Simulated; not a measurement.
Elements on the sites of an ideal fcc lattice, at a guessed lattice constant:

```
Cu Pd
1.0
    -3.79371    3.79371   -3.79371
     3.79371    3.79371    3.79371
     3.79371   -3.79371   -3.79371
Cu Pd
8 8
Direct
  0.25000 0.00000 0.75000
  0.50000 0.00000 0.50000
  0.75000 0.50000 0.75000
  0.25000 0.25000 0.50000
  0.50000 0.75000 0.75000
  0.00000 0.00000 0.00000
  0.00000 0.75000 0.25000
  0.75000 0.25000 0.00000
  0.00000 0.25000 0.75000
  0.00000 0.50000 0.50000
  0.75000 0.00000 0.25000
  0.50000 0.25000 0.25000
  0.75000 0.75000 0.50000
  0.25000 0.50000 0.25000
  0.50000 0.50000 0.00000
  0.25000 0.75000 0.00000
```

Cell and atoms were relaxed without symmetry on coarser meshes and computed once more. Level of theory: DFT PBE, scalar-relativistic, plane waves, PAW.

Settings: cutoff 420 eV, Γ-centred mesh 6×6×6 on the computed 16-atom cell, Gaussian smearing of 0.10 eV; no spin polarisation.

The relaxation ran on 3×3×3 k points with a smearing of 0.1 eV, from sites shaken by 0.02 Å.

Problem. What does the relaxation give?

Solution. A volume of 13.80 Å³/atom and no gap on the mesh. It lies 0.08 eV/atom below the elements' standard states (static lattices, no corrections for gases). The atoms leave their sites by 0.05 Å (root mean square) and 0.10 Å at most, and the cell stretches by up to 0.8 % at fixed volume.

```xyz
16
Lattice="-3.8085 3.8042 -3.7768 3.8407 3.8365 3.7768 3.8084 -3.8043 -3.7768" Properties=species:S:1:pos:R:3 pbc="T T T"
Cu    1.8811   -1.8775   -3.7790
Cu    0.0442   -0.0422   -3.7792
Cu    1.9252    1.8994   -3.7791
Cu    1.8767   -0.0117   -1.9195
Cu    3.8454    1.9486   -1.8813
Cu    0.0349    7.6247   -0.0022
Cu    3.8454    1.9487    1.8766
Cu    1.8768   -0.0119   -5.6387
Pd    0.0202    1.8649   -5.6551
Pd    3.8207    0.0565   -0.0024
Pd    1.8683    5.7916   -0.0023
Pd    0.0203    1.8649   -1.9031
Pd    1.9722    3.8102   -1.9327
Pd    1.9419    1.8924   -0.0023
Pd    3.7291    0.0585   -3.7791
Pd    1.9723    3.8104    1.9281
```

Cost: 2 runs of about 13 core-minutes in all (earlier runs that led there not counted), on Intel Xeon Platinum 8488C (Sapphire Rapids) (shared hosts).